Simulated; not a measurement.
All numbers below come from DFT PBE, scalar-relativistic, plane waves, PAW. All cells share a 420 eV cutoff and Γ-centred k meshes spaced at most about 0.3 Å⁻¹ (about 0.25 or finer for metals, 2π included). No spin polarisation.

Each guess is relaxed in cell and atoms at zero pressure, on a coarse mesh first where it starts far from rest and then on a converged one. The steps can't lower the symmetry of the start, but it can rise. Energies are static (0 K, no zero-point motion).

Two unrelaxed guesses for In3GaAs2:

A.

```
In Ga As
1.0
     4.70436    0.00000    0.00000
    -2.35218    4.07410    0.00000
     0.00000    0.00000    7.62651
In Ga As
3 1 2
Cartesian
  0.0000 0.0000 3.8133
  2.3522 1.3580 4.8768
  0.0000 2.7161 2.7497
  0.0000 0.0000 0.0000
  2.3522 1.3580 1.9907
  0.0000 2.7161 5.6358
```

B.

```
In Ga As
1.0
     6.49213    0.00000    0.00000
    -3.24606    5.62235    0.00000
     0.00000    0.00000    3.73545
In Ga As
3 1 2
Cartesian
  -1.6230 2.8112 0.0000
  3.2461 0.0000 0.0000
  1.6230 2.8112 0.0000
  0.0000 0.0000 1.8677
  0.0000 3.7483 1.8677
  3.2461 1.8741 1.8677
```

Task: Do they relax into the same structure? If not, which is lower?

Result: No. A ends lower, by 175 meV/atom. A: P-3m1 at 24.4 Å³/atom → P-3m1 at 23.6 Å³/atom; B: P6/mmm at 22.7 Å³/atom → P6/mmm at 28.4 Å³/atom. Counting As atoms around Ga and In (those within 1.25 times the shortest such distance or 1.15 times the sum of covalent radii, 1.27 where that leaves under three; a plus sign parts nearer from farther groups; the shortest distance is added where it exceeds 1.18 times the sum of covalent radii; a slash parts the counts of unlike sites), the end of A has In 4+1/6 from 3.3 Å, Ga 6 from 3.3 Å and the end of B has In 4, Ga 6 from 4.0 Å. End of A. Conventional cell: a = 5.087 Å, c = 6.324 Å. In on a site of symmetry -3m has 2 Ga at 3.16 Å, 6 As at 3.32 Å and 6 In at 3.44 Å; around Ga lie 8 In at 3.16–3.24 Å and 6 As at 3.35 Å; As has 4 In at 2.95–2.98 Å, 4 In at 3.32–3.34 Å and 3 Ga at 3.35 Å; 1 more site not described. End of B. Conventional cell: a = 6.870 Å, c = 4.172 Å. In has 4 As at 2.88 Å, 4 In at 3.44 Å and 4 Ga at 4.02 Å; Ga has 6 As at 3.97 Å, 12 In at 4.02 Å and 2 Ga at 4.17 Å (long against the sum of covalent radii); around As lie 6 In at 2.88 Å, 3 Ga at 3.97 Å and 5 As at 3.97–4.17 Å.

Ends held by symmetry can be saddle points. Even the lowest of the cells shown lies +0.04 eV/atom against the elements. Ga stands nearly free of neighbours here, and without spin polarisation the energy of such atoms comes out too high. Some types were kept out of the candidates beforehand, so the set may lack a known form.
